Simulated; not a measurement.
The system is HgO.

```
Hg O
1.0
     3.38139    0.00000    0.00000
     0.00000    3.38139    0.00000
     0.00000    0.00000    3.38139
Hg O
1 1
Direct
  0.50000 0.50000 0.50000
  0.00000 0.00000 0.00000
```

The cell was built by a generator and needn't be a form met in nature.

```yaml
Program: an electronic-structure code
Task: relaxation of cell and atoms
Functional: PBE
Dispersion: D4
Potentials_or_basis: built-in PAW
Cutoff: "420 eV (not typed: the program's choice for these potentials)"
k_mesh: 8 × 8 × 8
Occupations: fermi-dirac, width 0.05 eV
Spin: no spin polarisation
```

At the start: volume 19.33 Å³/atom.

Q: How do energy, volume and symmetry change on relaxing?

A: It ends after 9 steps and the volume is 13.41 Å³/atom (-30.6 %); space group Pm-3m (No. 221, to 0.05 Å).

Step by step:
```csv
step,energy change (eV),largest force (eV/Å),volume (Å³)
1,0.0000,0.0000,38.66
2,-0.5833,0.0000,33.29
3,-0.9555,0.0000,28.32
4,-0.9841,0.0000,26.48
5,-0.9859,0.0000,26.91
6,-0.9858,0.0000,26.92
7,-0.9783,0.0000,26.92
8,-0.9788,0.0000,26.82
9,-0.9785,0.0000,26.82
```

Final structure:
```yaml
crystal:
  lattice:
    - [2.99329, 0.00000, 0.00000]
    - [0.00000, 2.99329, 0.00000]
    - [0.00000, 0.00000, 2.99329]
  atoms:
    - { symbol: Hg, position: [0.50000, 0.50000, 0.50000] }
    - { symbol: O, position: [0.00000, 0.00000, 0.00000] }
```

Caveat: the volume moved by over 15 %; the plane-wave basis is chosen anew once the cell has moved, so the energies of steps on either side of that aren't comparable; the pressure holds a Pulay correction of +0.5 GPa for the finite cutoff; pairwise dispersion overbinds metals, which lowers pressure and volume.

Time and hardware: the PBE+D4 cell relaxation behind this (2 atoms in its input) needed 6.5 s of wall time on 2 threads of Arm Neoverse V2, with a peak memory of 0.3 GiB. Launch command: `dft run input.yaml --threads 2 --pin off --max-ram 5632MiB --backend cpu --events-out ev --progress --plain --runs-dir out`. The host was shared, and the program was a development build.
